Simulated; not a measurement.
Below is a relaxed structure of Al2Ga3Sb5. The cell was found from a structure generator's guess, not taken from experiment.

Computed with an electronic-structure code, DFT PBE, scalar-relativistic, plane waves, PAW. Cutoff 420 eV, Γ-centred mesh, Gaussian smearing, no spin polarisation.

```yaml
crystal:
  lattice:
    - [-2.19912, 2.19912, 15.54231]
    - [2.19912, -2.19912, 15.54231]
    - [2.19912, 2.19912, -15.54231]
  atoms:
    - { symbol: Al, position: [0.85005, 0.35005, 0.50000] }
    - { symbol: Al, position: [0.64995, 0.14995, 0.50000] }
    - { symbol: Ga, position: [0.25000, 0.75000, 0.50000] }
    - { symbol: Ga, position: [0.45017, 0.95017, 0.50000] }
    - { symbol: Ga, position: [0.04983, 0.54983, 0.50000] }
    - { symbol: Sb, position: [0.70001, 0.70001, 0.00000] }
    - { symbol: Sb, position: [0.29999, 0.29999, 0.00000] }
    - { symbol: Sb, position: [0.90012, 0.90012, 0.00000] }
    - { symbol: Sb, position: [0.50000, 0.50000, 0.00000] }
    - { symbol: Sb, position: [0.09988, 0.09988, 0.00000] }
```

The zero of energy is the elements' standard structures at the same level; no fitted shifts are applied.

Task: What space group does it have?

Result: I-4m2 (No. 119), with Al and Ga ordered on zinc blende sites. Conventional cell: a = 4.398 Å, c = 31.085 Å. Al is surrounded by 4 Sb at 2.69 Å; Ga on a site of symmetry -4m2 is surrounded by 4 Sb at 2.69 Å; around Ga on a site of symmetry 2mm lie 4 Sb at 2.69 Å; Sb on a site of symmetry 2mm is surrounded by 2 Ga at 2.69 Å and 2 Al at 2.69 Å; 2 more sites not described.

Task: What is its formation energy per atom?

Result: −0.166 eV/atom. Whether it is stable depends on the other phases of the system, which aren't compared here.

Task: Is it a metal?

Result: No, the gap on the 12×12×12 mesh is 0.24 eV.

The last run used a 12×12×12 mesh for its 10-atom cell and Gaussian smearing of 0.01 eV. These runs have no spin–orbit coupling, which can matter for Sb. Kohn–Sham gaps at this level usually fall short of measured ones. The missing spin–orbit coupling can work the other way here. Small gaps are read on the mesh alone, and bands can cross between its points. A structure relaxed within its symmetry needn't be a true minimum.

Wall time of the runs with 10 atoms in the input, where recorded: PBE single point, 11 s; PBE cell relaxation (2 runs), 88 s to 5.5 min each. They ran on 4 threads of Intel Xeon Platinum 8259CL (Skylake/Cascade Lake). Launch command: `dft run input.yaml --threads 4 --pin off --max-ram 8192MiB --backend cpu --events-out ev --progress --plain --runs-dir out`. The times give a sense of scale, and aren't a controlled comparison. The hosts were shared, so the times are rough. The program was a development build.
